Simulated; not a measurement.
# ZnCd3Te4: properties of a relaxed candidate, part 2 of 3

The task, for ZnCd3Te4: see how the gap depends on the level of theory.

DFT PBE, scalar-relativistic, plane waves, PAW. Earlier steps stand in the parts before.

## 4. Can this result be trusted?

The run converged and reported no error, with warnings (seeded moment not kept, stability check not made). Its log warns: «the starting moments were not kept: the SCF closed with an absolute magnetisation of 1.3e-5 μB, where they sum to 1 μB in size (8 sites) ...»

In the input, magnetization.spin_polarized is true; magnetization.initial_magnetization is 1. A typed moment is only a start; here the run ends at the energy of the run without it (within 1 meV an atom), so the result stands.

No remedy is needed.

| run | ending | energy change | pressure (GPa) | gap (eV) | force (eV/Å) | cycles | time |
| --- | --- | --- | --- | --- | --- | --- | --- |
| step 2 | converged | 0 | -1.1 | 1.14 | 0.02 | 8 | 64 s |
| altered | converged | 0.0 meV/atom | -1.1 | 1.14 | 0.02 | 17 | 31 s |

With the changed spin polarisation the energy stays within 0.5 meV/atom: no moment survives, so both runs end on the same non-magnetic state.

## 5. Seeking the band edges over the whole zone (r2SCAN)

Contents of input.yaml:

```yaml
crystal:
  lattice:
    - [4.5958892, 0.0, 0.0]
    - [0.0, 4.5958892, 0.0]
    - [0.0, 0.0, 13.0604635]
  atoms:
    - { symbol: Zn, position: [0.0, 0.0, 0.0] }
    - { symbol: Cd, position: [0.5, 0.5, 0.758955] }
    - { symbol: Cd, position: [0.0, 0.0, 0.5] }
    - { symbol: Cd, position: [0.5, 0.5, 0.241045] }
    - { symbol: Te, position: [0.5, 0.0, 0.629494] }
    - { symbol: Te, position: [0.0, 0.5, 0.370506] }
    - { symbol: Te, position: [0.5, 0.0, 0.110991] }
    - { symbol: Te, position: [0.0, 0.5, 0.889009] }
basis:
  ecutwfc: 500
kpoints:
  mp_grid: { grid: [6, 6, 2] }
  band_path: { path: [VBM, CBM], npoints: 2 }
hamiltonian:
  xc: r2scan
scf:
  occupations: { method: gaussian, width: 0.02 }
output:
  forces: false
  stress: false
  eigenvalues: true
checkpoint:
  read: start.run
  write: ck
  compress: false
  write_wavefunctions: false
  write_every: 100000
```

The run is started by

```console
$ dft run input.yaml --threads 4 --pin off --max-ram 8192MiB --backend cpu --events-out ev --progress --plain --runs-dir out
```

Log, shortened:

```text
[...]
SCF converged after 3 iterations
Free energy (F): -56113.936138 eV
[...]
E sigma→0 (E₀):  -56113.936138 eV
Fermi energy:    6.939718 eV
[...]
--- Band table (eV; the first three rows and the last of 20) ---
[...]
```

It took 38 s on 4 threads of Intel Xeon 6975P-C (Granite Rapids), shared host; peak memory 1.6 GiB.

start.run is the saved state of the run that this one goes on from.

## 6. Levels beside the edges (r2SCAN)

Edit input.yaml of step 5 so:

```diff
@@ -18,3 +18,2 @@
   mp_grid: { grid: [6, 6, 2] }
-  band_path: { path: [VBM, CBM], npoints: 2 }
 hamiltonian:
@@ -27,2 +26,35 @@
   eigenvalues: true
+  eigenstates:
+    kpoints:
+      - [0.0, 0.0, 0.0]
+      - [0.01462917, 0.0, 0.0]
+      - [-0.01462917, 0.0, 0.0]
+      - [0.0, 0.01462917, 0.0]
+      - [0.0, -0.01462917, 0.0]
+      - [0.0, 0.0, 0.041572747]
+      - [0.0, 0.0, -0.041572747]
+      - [0.010344385, 0.010344385, 0.0]
+      - [-0.010344385, -0.010344385, 0.0]
+      - [0.010344385, 0.0, 0.029396371]
+      - [-0.010344385, 0.0, -0.029396371]
+      - [0.0, 0.010344385, 0.029396371]
+      - [0.0, -0.010344385, -0.029396371]
+      - [0.008446155, 0.008446155, 0.024002036]
+      - [-0.008446155, -0.008446155, -0.024002036]
+      - [0.0, 0.0, 0.0]
+      - [0.01462917, 0.0, 0.0]
+      - [-0.01462917, 0.0, 0.0]
+      - [0.0, 0.01462917, 0.0]
+      - [0.0, -0.01462917, 0.0]
+      - [0.0, 0.0, 0.041572747]
+      - [0.0, 0.0, -0.041572747]
+      - [0.010344385, 0.010344385, 0.0]
+      - [-0.010344385, -0.010344385, 0.0]
+      - [0.010344385, 0.0, 0.029396371]
+      - [-0.010344385, 0.0, -0.029396371]
+      - [0.0, 0.010344385, 0.029396371]
+      - [0.0, -0.010344385, -0.029396371]
+      - [0.008446155, 0.008446155, 0.024002036]
+      - [-0.008446155, -0.008446155, -0.024002036]
+    e_range: [-2.639641, 2.639641]
 checkpoint:
```

The run is started by

```console
$ dft run input.yaml --threads 4 --pin off --max-ram 8192MiB --backend cpu --events-out ev --progress --plain --runs-dir out
```

Log:

```text
Warning: RAYON_NUM_THREADS=4 ignored (pool sized by the plan → 4); use --threads N
[... 11 set-up lines as earlier in the session ...]
Crystal: 8 atoms, lattice volume = 275.866 Å³
Basis set: ecut = 500 eV, 7043 PW (Γ), exchange–correlation on 144×144×384 points (64 copies of the dense FFT grid, shifted against one another)
Bands: 82, of which v1, the nominal top of the filled ones, is band 68 counted from 1 (67 counted from 0)
[... 2 set-up lines as earlier in the session ...]
k-points: 20 of 72
[... 10 set-up lines as earlier in the session ...]
Initial density: read from a saved state, or passed on in memory by an earlier SCF of this step, an earlier step, the calling program or the single point that the run made first
Stability of the state it starts from, as read at its close in the unpolarized treatment: not read negative (Ritz values of 1 − χ₀K, real part plus size of imaginary part, from 0.96 to 0.99, by its mixing steps under the symmetry group of the SCF that read it)
[... 2 set-up lines as earlier in the session ...]
iter 1 solved again at ethr=1.90e-7 eV; its pass at ethr=3.10e-3 eV (dr2=2.59e-4 eV) is discarded
SCF iter   1: F=—  HF=-56113.936030 eV  |F-HF|=—  |Δ(HF+E_count)|=         —  Δρ=3.19e-6  dr2=5.32e-8  dr2_τ=9.53e-10  ethr=1.90e-7  ⟨swp⟩=4.0  Hψ=10915  notcnv=0
eigensolver tolerance schedule: the retry pair's looser diagonalisation over-reported the residual by 4860.45 of it (diagonalisation noise at 0.42 of the residual, at the tolerance the schedule requests for it); recorded, not acted on — ethr = c·dr2/N_el stays at c = 1.0e-1
preconditioner: auto → Resta (q_TF=auto, 2.425 Å⁻¹)  ε∞=3.8  [insulator: Δε(μ)=1.140 eV  Ē_g=11.318 eV  σ=0.020 eV  W_gap=1.00  n_scr=74 (ndim 8)  ℏωp=19.0 eV  f_vac=0.182  D(μ)=0.00/eV (n_scr^D=0)  ε∞_Penn≈3.8]
SCF iter   2: F=—  HF=-56113.936138 eV  |F-HF|=—  |Δ(HF+E_count)|=   1.08e-4  Δρ=2.15e-6  dr2=1.48e-8  dr2_τ=2.58e-10  ethr=3.91e-11  ⟨swp⟩=7.3  Hψ=7074  notcnv=0
SCF iter   3: F=-56113.936138 eV  HF=-56113.936138 eV  |F-HF|=1.03e-9  |Δ(HF+E_count)|=   5.38e-9  Δρ=9.32e-7  dr2=4.21e-9  dr2_τ=7.80e-11  ethr=1.09e-11  ⟨swp⟩=1.1  Hψ=3675  notcnv=0
SCF 1 converged in 3 iterations: F = -56113.936138 eV  dr2 = 4.21e-9
NSCF: frozen V_eff on 30 k-points
SCF converged after 3 iterations
Free energy (F): -56113.936138 eV
Harris-Foulkes:  -56113.936138 eV  (|F-HF|=1.03e-9)
Internal energy: -56113.936138 eV  (E = F + TS)
E sigma→0 (E₀):  -56113.936138 eV
Fermi energy:    6.939718 eV
--- Per-component energies (eV) ---
  E_band       = -2853.986902
  E_kinetic    = 2363.825298
  E_local      = -20078.223396  (includes V_loc(G=0)·N_el)
  E_nonlocal   = -518.815467
  E_hartree    = 10097.979225
  E_xc         = -1086.730894
  E_vxc        = -1234.227646  (∫ρ·V_xc dr)
  E_paw        = -32916.906329  (= ΣΔE_a)
  E_vpaw       = -3664.822787  (= ΣTr[D̂ρ^β])
  E_aug_tail   = -0.000182  (compensation charges beyond the density's cutoff)
  E_vtau       = 82.318791  (kinetic-family band-sum trace: ∫τ·v_τ [+ j·A + Jᵃ·Aᵃ] dr)
  E_ewald      = -13974.326884
  E_core_change = -0.737509  (= ΣΔE_core)
  E_smearing   = -0.000000  (= −TS)
  E_closure    = -0.000000  (closes the sum)
  Σ components = -56113.936138   (vs F -56113.936138, Δ=0.00e0)
--- Band table (eV; the first three rows and the last of 20) ---
  k-point 0: bands = ["-98.4900", "-98.4866", "-98.4866", "-58.6448", "-58.6448", "-58.6426", "-58.6426", "-58.6390", "-58.6390", "-58.6374", "-58.6341", "-58.6341", "-30.3851", "-30.3848", "-30.3822", "-30.3822", "-30.3736", "-30.3736", "-30.3723", "-30.3717", "-30.3659", "-30.3657", "-30.3145", "-30.3145", "-30.3142", "-30.3142", "-30.3075", "-30.3075", "-30.3068", "-30.3067", "-30.2973", "-30.2972", "-5.0324", "-4.7229", "-4.6161", "-4.3515", "-2.0670", "-2.0670", "-2.0324", "-2.0163", "-2.0163", "-1.9643", "-1.9643", "-1.9276", "-1.8894", "-1.8774", "-1.8463", "-1.8441", "-1.8337", "-1.8274", "-1.5540", "-0.4324", "-0.4324", "-0.3356", "-0.2930", "-0.2697", "2.1087", "3.7261", "3.7462", "4.4963", "4.4963", "5.2468", "5.2468", "5.4397", "5.4397", "6.3082", "6.3698", "6.3698", "7.5094", "8.9843", "9.2746", "9.6424", "9.7705", "10.1078", "10.1990", "11.4018", "11.4018", "11.4055", "13.1911", "13.1911", "13.3844", "13.3844"]
  k-point 1: bands = ["-98.4900", "-98.4866", "-98.4866", "-58.6448", "-58.6448", "-58.6426", "-58.6426", "-58.6390", "-58.6390", "-58.6374", "-58.6341", "-58.6341", "-30.3851", "-30.3848", "-30.3822", "-30.3822", "-30.3736", "-30.3736", "-30.3723", "-30.3717", "-30.3659", "-30.3657", "-30.3145", "-30.3145", "-30.3142", "-30.3142", "-30.3075", "-30.3075", "-30.3068", "-30.3067", "-30.2973", "-30.2972", "-5.0088", "-4.8124", "-4.5169", "-4.3841", "-2.0676", "-2.0676", "-2.0531", "-2.0151", "-2.0151", "-1.9650", "-1.9650", "-1.9232", "-1.8876", "-1.8608", "-1.8441", "-1.8338", "-1.8274", "-1.8073", "-1.5999", "-0.4324", "-0.4324", "-0.3334", "-0.3068", "-0.2697", "2.5805", "2.6088", "4.5786", "4.5786", "4.9177", "4.9177", "5.1436", "5.1753", "5.9614", "5.9614", "6.0783", "6.0783", "8.5624", "8.6731", "9.1602", "9.3697", "9.7305", "9.8588", "10.7526", "10.8495", "11.9001", "11.9001", "12.0329", "12.0329", "14.3171", "14.3620"]
  k-point 2: bands = ["-98.4900", "-98.4866", "-98.4866", "-58.6448", "-58.6448", "-58.6426", "-58.6425", "-58.6390", "-58.6390", "-58.6374", "-58.6341", "-58.6341", "-30.3850", "-30.3847", "-30.3822", "-30.3822", "-30.3736", "-30.3736", "-30.3723", "-30.3717", "-30.3659", "-30.3656", "-30.3146", "-30.3145", "-30.3142", "-30.3142", "-30.3074", "-30.3074", "-30.3067", "-30.3065", "-30.2973", "-30.2972", "-4.9506", "-4.6813", "-4.5870", "-4.3563", "-2.0601", "-2.0494", "-2.0375", "-2.0164", "-1.9859", "-1.9711", "-1.9492", "-1.8940", "-1.8702", "-1.8593", "-1.8477", "-1.8390", "-1.8341", "-1.8149", "-1.5143", "-0.4306", "-0.4249", "-0.3290", "-0.2754", "-0.2680", "2.1642", "3.2148", "3.3342", "4.1241", "4.6336", "5.1175", "5.2623", "5.3223", "5.3381", "5.5063", "5.9992", "6.2961", "8.4709", "9.1841", "9.5794", "9.6692", "10.2549", "10.7674", "10.9042", "11.2082", "11.5485", "11.8742", "12.3845", "12.6550", "12.8245", "13.0205"]
  k-point 19: bands = ["-98.4900", "-98.4866", "-98.4866", "-58.6449", "-58.6449", "-58.6426", "-58.6426", "-58.6391", "-58.6391", "-58.6374", "-58.6341", "-58.6341", "-30.3839", "-30.3839", "-30.3831", "-30.3817", "-30.3744", "-30.3733", "-30.3722", "-30.3722", "-30.3654", "-30.3654", "-30.3150", "-30.3146", "-30.3145", "-30.3142", "-30.3070", "-30.3070", "-30.3058", "-30.3058", "-30.2975", "-30.2975", "-4.4164", "-4.4164", "-4.3550", "-4.3550", "-1.9731", "-1.9731", "-1.9538", "-1.9533", "-1.9297", "-1.9247", "-1.9026", "-1.8903", "-1.8490", "-1.8328", "-1.8281", "-1.6685", "-1.6685", "-1.3212", "-1.3212", "-0.3854", "-0.3397", "-0.2943", "-0.1990", "-0.1990", "1.6417", "2.3141", "2.3663", "2.3985", "4.2190", "4.3191", "4.3259", "4.3601", "4.3601", "4.4180", "4.4542", "4.4542", "9.7534", "9.8343", "9.9495", "9.9760", "9.9760", "10.0625", "10.0625", "10.1363", "14.1492", "14.1492", "14.2232", "14.2237", "14.3872", "14.4176"]
```

Run time: 19 s. Hardware: 4 threads of Intel Xeon 6975P-C (Granite Rapids), shared host; peak memory 1.6 GiB.

The search puts the valence top at k = (0.000, 0.000, 0.000) and the conduction bottom at (0.000, 0.000, 0.000), 1.14 eV apart.

Effective masses from the curvature, by central differences over 0.02 1/Å, in electron masses along Cartesian directions (n/a: flat, of the wrong sign, or not an extremum):

| carrier | band | x | y | z | [110] | [101] | [011] | [111] |
| --- | --- | --- | --- | --- | --- | --- | --- | --- |
| hole | 68 | 2.82 | 2.82 | 0.56 | 0.56 | 0.94 | 0.94 | 0.56 |
| hole | 67 | 0.08 | 0.08 | 0.56 | 0.09 | 0.16 | 0.16 | 0.14 |
| electron | 69 | 0.09 | 0.09 | 0.09 | 0.09 | 0.09 | 0.09 | 0.09 |

Spin-orbit coupling is left out. With atoms this heavy it can split or remix the bands at the edges, so these masses can change.

(Part 2 of 3 ends here.)
